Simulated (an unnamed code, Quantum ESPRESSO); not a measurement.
# Tuning the work function of Ti(0001), part 5 of 9

Aim: how a monolayer of each of several elements shifts the work function of Ti(0001).

Quantum ESPRESSO 7.5; plane-wave DFT, PBE, GBRV ultrasoft pseudopotentials; geometry by the unnamed code with PAW datasets.

So far. Step 6 (Self-consistent run, P overlayer): The covered face stands at 5.79 eV against 4.41 eV when clean. Step 6 (Self-consistent run, P overlayer): Inside the slab this potential holds the local part of the pseudopotentials, which can be repulsive at the nuclei; only its value in the vacuum has a meaning of its own.

## 7. Projections on atomic orbitals, P overlayer

Contents of P.pdos.in:

```
&projwfc
  prefix = 'P.esm'
  outdir = './out'
  filpdos = 'P.pdos'
  Emin = -13.119
  Emax = -1.119
  DeltaE = 0.1
  ngauss = 0
  degauss = 0.01
/
```

Started as:

```sh
OMP_NUM_THREADS=1 mpirun -n 2 projwfc.x -in P.pdos.in > P.pdos.out
```

Numbers of over 12 decimals in the logs are rounded to 6 here.

The program printed:

```text
[banner, memory and clock lines left out]
Program PROJWFC v.7.5 starts

          URL

     ./out/P.esm.save/

     IMPORTANT: XC functional enforced from input :
     Exchange-correlation= PBE
                           (   1   4   3   4   0   0   0)
     Any further DFT definition will be discarded
     Please, verify this is what you really want

     Check: negative core charge=   -0.000003

     negative rho (up, down):  6.379E-03 0.000E+00

     Gaussian broadening (read from input): ngauss,degauss=   0    0.010000

     Calling projwave ....

  Problem Sizes
  natomwfc =           44
  nbnd     =           32
  nkstot   =           19
  npwx     =         2896
  nkb      =           90

     Atomic states used for projection
     (read from pseudopotential files):

     state #   1: atom   1 (Ti ), wfc  1 (l=0 m= 1)
     state #   2: atom   1 (Ti ), wfc  2 (l=1 m= 1)
     state #   3: atom   1 (Ti ), wfc  2 (l=1 m= 2)
     state #   4: atom   1 (Ti ), wfc  2 (l=1 m= 3)
     state #   5: atom   1 (Ti ), wfc  3 (l=0 m= 1)
     state #   6: atom   1 (Ti ), wfc  4 (l=2 m= 1)
     state #   7: atom   1 (Ti ), wfc  4 (l=2 m= 2)
     state #   8: atom   1 (Ti ), wfc  4 (l=2 m= 3)
     state #   9: atom   1 (Ti ), wfc  4 (l=2 m= 4)
     state #  10: atom   1 (Ti ), wfc  4 (l=2 m= 5)
     state #  11: atom   2 (Ti ), wfc  1 (l=0 m= 1)
     state #  12: atom   2 (Ti ), wfc  2 (l=1 m= 1)
     state #  13: atom   2 (Ti ), wfc  2 (l=1 m= 2)
     state #  14: atom   2 (Ti ), wfc  2 (l=1 m= 3)
     state #  15: atom   2 (Ti ), wfc  3 (l=0 m= 1)
     state #  16: atom   2 (Ti ), wfc  4 (l=2 m= 1)
     state #  17: atom   2 (Ti ), wfc  4 (l=2 m= 2)
     state #  18: atom   2 (Ti ), wfc  4 (l=2 m= 3)
     state #  19: atom   2 (Ti ), wfc  4 (l=2 m= 4)
     state #  20: atom   2 (Ti ), wfc  4 (l=2 m= 5)
     state #  21: atom   3 (Ti ), wfc  1 (l=0 m= 1)
     state #  22: atom   3 (Ti ), wfc  2 (l=1 m= 1)
     state #  23: atom   3 (Ti ), wfc  2 (l=1 m= 2)
     state #  24: atom   3 (Ti ), wfc  2 (l=1 m= 3)
     state #  25: atom   3 (Ti ), wfc  3 (l=0 m= 1)
     state #  26: atom   3 (Ti ), wfc  4 (l=2 m= 1)
     state #  27: atom   3 (Ti ), wfc  4 (l=2 m= 2)
     state #  28: atom   3 (Ti ), wfc  4 (l=2 m= 3)
     state #  29: atom   3 (Ti ), wfc  4 (l=2 m= 4)
     state #  30: atom   3 (Ti ), wfc  4 (l=2 m= 5)
     state #  31: atom   4 (Ti ), wfc  1 (l=0 m= 1)
     state #  32: atom   4 (Ti ), wfc  2 (l=1 m= 1)
     state #  33: atom   4 (Ti ), wfc  2 (l=1 m= 2)
     state #  34: atom   4 (Ti ), wfc  2 (l=1 m= 3)
     state #  35: atom   4 (Ti ), wfc  3 (l=0 m= 1)
     state #  36: atom   4 (Ti ), wfc  4 (l=2 m= 1)
     state #  37: atom   4 (Ti ), wfc  4 (l=2 m= 2)
     state #  38: atom   4 (Ti ), wfc  4 (l=2 m= 3)
     state #  39: atom   4 (Ti ), wfc  4 (l=2 m= 4)
     state #  40: atom   4 (Ti ), wfc  4 (l=2 m= 5)
     state #  41: atom   5 (P  ), wfc  1 (l=0 m= 1)
     state #  42: atom   5 (P  ), wfc  2 (l=1 m= 1)
     state #  43: atom   5 (P  ), wfc  2 (l=1 m= 2)
     state #  44: atom   5 (P  ), wfc  2 (l=1 m= 3)

[... projections of each state ...]
Lowdin Charges:

     Atom #   1: total charge =  11.6605, s =  3.0912,
     Atom #   1: total charge =  11.6605, p =  5.9900, pz=  1.9969, px=  1.9966, py=  1.9966,
     Atom #   1: total charge =  11.6605, d =  2.5793, dz2=  0.4633, dxz=  0.4975, dyz=  0.4975, dx2-y2=  0.5605, dxy=  0.5605,
     Atom #   2: total charge =  11.6404, s =  3.0427,
     Atom #   2: total charge =  11.6404, p =  5.9906, pz=  1.9966, px=  1.9970, py=  1.9970,
     Atom #   2: total charge =  11.6404, d =  2.6071, dz2=  0.5839, dxz=  0.4698, dyz=  0.4698, dx2-y2=  0.5418, dxy=  0.5418,
     Atom #   3: total charge =  11.6435, s =  3.0425,
     Atom #   3: total charge =  11.6435, p =  5.9896, pz=  1.9957, px=  1.9970, py=  1.9970,
     Atom #   3: total charge =  11.6435, d =  2.6114, dz2=  0.6091, dxz=  0.4564, dyz=  0.4564, dx2-y2=  0.5448, dxy=  0.5448,
     Atom #   4: total charge =  11.4050, s =  2.8405,
     Atom #   4: total charge =  11.4050, p =  5.9910, pz=  1.9967, px=  1.9972, py=  1.9972,
     Atom #   4: total charge =  11.4050, d =  2.5735, dz2=  0.5634, dxz=  0.4677, dyz=  0.4677, dx2-y2=  0.5373, dxy=  0.5373,
     Atom #   5: total charge =   5.2646, s =  1.8693,
     Atom #   5: total charge =   5.2646, p =  3.3953, pz=  1.4327, px=  0.9813, py=  0.9813,
     Atom #   5: total charge =   5.2646, d =  0.0000, dz2=  0.0000, dxz=  0.0000, dyz=  0.0000, dx2-y2=  0.0000, dxy=  0.0000,
     Spilling Parameter:   0.0261

Note: The following floating-point exceptions are signalling: IEEE_DIVIDE_BY_ZERO IEEE_UNDERFLOW_FLAG
Note: The following floating-point exceptions are signalling: IEEE_DIVIDE_BY_ZERO IEEE_UNDERFLOW_FLAG
```

This step gave:

```
spilling of the projection : 0.0261
```

Projected DOS an atom over height of the atomic layer and energy from the Fermi level. Columns are the atomic layers from the bottom up.

Values in states/eV, 22 rows by 5 columns, each cell a mean:
```
2.22 1.66 1.62 1.20 0.37
2.57 1.42 1.30 1.41 0.54
1.80 1.02 1.08 1.40 0.78
1.47 1.34 1.48 1.12 0.55
1.43 1.38 1.39 1.08 0.98
0.95 1.10 1.24 1.03 0.80
1.01 1.15 0.97 0.94 0.85
0.70 1.07 0.97 0.67 0.72
0.40 0.59 0.52 0.34 0.74
0.33 0.30 0.31 0.34 0.47
0.24 0.23 0.30 0.29 0.61
0.19 0.20 0.21 0.27 0.70
0.14 0.19 0.16 0.22 0.53
0.10 0.14 0.12 0.17 0.57
0.06 0.14 0.13 0.06 0.15
0.03 0.09 0.08 0.02 0.01
0.01 0.01 0.01 0.00 0.00
0.00 0.00 0.00 0.00 0.00
0.00 0.00 0.00 0.00 0.00
0.00 0.00 0.00 0.00 0.00
0.00 0.00 0.00 0.00 0.00
0.00 0.00 0.00 0.01 0.10
```
Columns: height of the atomic layer (Å) from -4.51 to 4.51 (not evenly spaced); rows upwards: energy from the Fermi level (eV) from -8.00 to 0.700.

The atomic orbitals miss 2.6 % of the occupied states, so charges and projections are rough.

## 8. Geometry from the unnamed code, As overlayer

Level of this step: plane-wave DFT, PBE, unnamed-code PAW (unnamed code).

System of this step: Ti(0001), 4 layers, one monolayer of As on fcc sites. The cell holds 5 atoms: 4 Ti and 1 As. Its edges and angles: a = 2.950 Å, b = 2.950 Å, c = 26.027 Å, α = 90.0°, β = 90.0°, γ = 60.0°. It derives from Ti. Vacuum lies along c.

Contents of input.yaml:

```yaml
crystal:
  lattice:
    - [2.95, 0.0, 0.0]
    - [1.475, 2.5547749412, 0.0]
    - [0.0, 0.0, 26.0269]
  atoms:
    - { symbol: Ti, position: [0.6666666667, 0.6666666667, 0.3189008295] }
    - { symbol: Ti, position: [0.0, 0.0, 0.4088961805] }
    - { symbol: Ti, position: [0.6666666667, 0.6666666667, 0.4988915315] }
    - { symbol: Ti, position: [0.0, 0.0, 0.5888868824] }
    - { symbol: As, position: [0.3333333333, 0.3333333333, 0.6737917868] }
kpoints:
  mp_grid: { grid: [12, 12, 1] }
hamiltonian:
  xc: pbe
scf:
  occupations: { method: fermi_dirac, width: 0.1 }
  convergence: { dr2_threshold: 1.0e-08 }
efield:
  axis: 3
  dipole_correction: true
  ramp_position: 0.97
  ramp_width: 0.04
relax:
  f_tol: 0.01
  constraints: [{ sites: [0, 1] }]
output:
  write_potential: true
  write_density: true
  volumetric_format: npy
```

Started as:

```sh
dft run input.yaml --threads 2 --pin off --max-ram 4096MiB --backend cpu --events-out ev --progress --plain --runs-dir out
```

The program printed:

```text
[...]
Crystal: 5 atoms, lattice volume = 196.154 Å³
Basis set: ecut = 420 eV, 3783 PW (Γ), exchange–correlation on 40×40×360 points (8 copies of the dense FFT grid, shifted against one another)
Bands: 38, of which v1, the nominal top of the filled ones, is band 32 counted from 1 (31 counted from 0)
Symmetry: 6 space group operations
[...]
--- Relaxed structure (4 steps of the walk, 3 accepted, 0 SCFs on fresh bases) ---
  F+E_penalty+E_count = -14854.27480553 eV   max|allowed force component| = 3.091e-3 eV/Å
  atoms:
    - { symbol: Ti, position: [0.666667, 0.666667, 0.3189008295] }
[...]
- { symbol: Ti, position: [0.666667, 0.666667, 0.500227] }
[...]
- { symbol: As, position: [0.333333, 0.333333, 0.671254] }
[key lines of the parts left out:]
SCF converged after 7 iterations
Free energy (F): -14854.274806 eV
Fermi energy:    3.357108 eV
Dipole field:    D = -0.025487 V/Å  (p = -0.027628 e·Å, saw-weighted, corrected)
Work function:   Φ+ = 5.0724 eV   Φ− = 4.4090 eV
```

Run time: 25 s. Hardware: 2 threads; peak memory 0.45 GiB; 49 s of CPU time.

Relaxation path:

```csv
step,energy less that of the first step (eV),largest force component (eV/Å)
1,0.0000,0.2985
2,0.0055,0.3845
3,-0.0130,0.0351
4,-0.0132,0.0031
```

Relaxation step 2 was tried and not accepted.

Forces are held to the 6 operations that the run works with; a distortion that breaks them can't arise in this run.

The atoms that moved most (Å):

```csv
atom,dx,dy,dz,length
As5,0.000,0.000,-0.066,0.066
Ti4,0.000,0.000,-0.035,0.035
Ti3,0.000,0.000,0.035,0.035
```

The relaxed structure:

```cif
data_structure
_symmetry_space_group_name_H-M 'P 1'
_symmetry_Int_Tables_number 1
_cell_length_a 2.9500
_cell_length_b 2.9500
_cell_length_c 26.0269
_cell_angle_alpha 90.000
_cell_angle_beta 90.000
_cell_angle_gamma 60.000
_cell_volume 196.15
loop_
_atom_site_label
_atom_site_type_symbol
_atom_site_fract_x
_atom_site_fract_y
_atom_site_fract_z
_atom_site_occupancy
Ti1 Ti 0.66667 0.66667 0.31890 1
Ti2 Ti 0.00000 0.00000 0.40890 1
Ti3 Ti 0.66667 0.66667 0.50023 1
Ti4 Ti 0.00000 0.00000 0.58754 1
As5 As 0.33333 0.33333 0.67125 1
```

The relaxation lowers the energy by 3 meV an atom. Held were the atoms numbered 1 and 2; the forces quoted are those on the free ones.

Read from the output:

```
free energy                     : -14854.2748 eV
energy at zero smearing         : -14854.1637 eV
smearing term TS                : 0.2221 eV
Fermi energy                    : 3.357 eV
work function of the upper face : 5.072 eV
work function of the lower face : 4.409 eV
dipole along the normal         : -0.02763 e·Å
```

(Part 5 of 9 ends here.)

[Logs are printed without paths, hosts, clocks, repeated set-up lines and the standing remarks that a program may print on its own settings, such as how far it seeks lower states.]

[Hosts, paths, dates, database ids (printed as entryN), source tags and the programs' standing remarks are cut or masked in the printed files.]

[Maps of the electrostatic potential energy from the unnamed code leave out the sawtooth potential of an applied field or a dipole correction, so their vacuum need not be flat; planar profiles and work functions include it.]
